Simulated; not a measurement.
TeO2, relaxed from a CdCl2-type start to space group Fm-3m (read at 0.02 Å)

Level of theory: DFT, PBE, scalar-relativistic, no spin polarisation; plane waves to 420 eV with PAW datasets, 12×12×12 k-mesh, Gaussian smearing of 0.05 eV; PAW files: the program's generated set soft_2.

```
CELL_PARAMETERS angstrom
1.90389 1.09921 3.11024
-1.90389 1.09921 3.11024
0.00000 -2.19842 3.11024
ATOMIC_POSITIONS crystal
Te 0.00000 0.00000 0.00000
O 0.24998 0.24998 0.24998
O 0.75002 0.75002 0.75002
```

This is a trial structure; measured cells of the compound in the Crystallography Open Database are in space groups Pbca, P41212.

The run above is the reference. The same cell was run again with other input settings; several of them aren't fit for production, so the rows show the settings' effect and aren't properties of the material.

| keys changed | outcome | ΔE (meV/atom) | P (GPa) | gap on the mesh (eV) | cell moment (μB) | largest force component (eV/Å) | SCF iterations | rough core-seconds | new warnings |
| --- | --- | --- | --- | --- | --- | --- | --- | --- | --- |
| none (reference) | converged | 0.0 | 0.0 | 0.84 | – | 0.000 | – | – | – |
| hamiltonian.xc: "pbe" → "revpbe"; kpoints.mp_grid.grid: [12, 12, 12] → [10, 10, 10] | converged | – | 2.5 | 0.86 | – | 0.000 | 6 | 5 | – |
| scf.occupations.method: "gaussian" → "cold"; scf.occupations.width: 0.05 → 0.01 | converged | 0.0 | 0.0 | 0.84 | – | 0.000 | 6 | 11 | – |
| scf.mixing.algorithm: "broyden"; scf.mixing.beta: 0.7 | converged | 0.0 | 0.0 | 0.84 | – | 0.000 | 6 | 8 | – |

These changes also left energy (to 0.1 meV/atom), pressure, gap, moment and forces as in the reference: scf.mixing.algorithm: "broyden"; scf.mixing.beta: 0.2; scf.mixing.ndim: 4 | scf.convergence.dr2_threshold: 0.0001 | scf.algorithm: "direct_min" | scf.n_extra_bands: 8.

ΔE is the energy with the smearing extrapolated to zero. It is left out where the change alters the Hamiltonian or the spin treatment. The varied runs start from atomic densities (corrected by the program's trained start where that serves), with the default search for lower states unless a row changes it.

Task: What happens with these changes: hamiltonian.dispersion: "d4"; accuracy: "medium"?

Result: outcome converged, P (GPa) -3.6, gap on the mesh (eV) 0.84, largest force component (eV/Å) 0.000, SCF iterations 6, rough core-seconds 8.

Changing scf.algorithm only steers the path to self-consistency, so the energy stays within 0.5 meV/atom.

The pair part of a dispersion correction pulls inward (a three-body part mostly pushes out), and in metals and ionic crystals with large ions it often overbinds.

1 further run (cut off, refused for memory, with changed atoms or starts, or in doubt) is left out.

Of the reference: Kohn–Sham gaps of semilocal functionals lie under measured ones, often by a third or more. Spin–orbit coupling, which matters for such heavy elements, is left out.

Hardware for the timed runs behind this: 2 threads of Arm Neoverse V1. The hosts were shared with other jobs. The program was a development build.
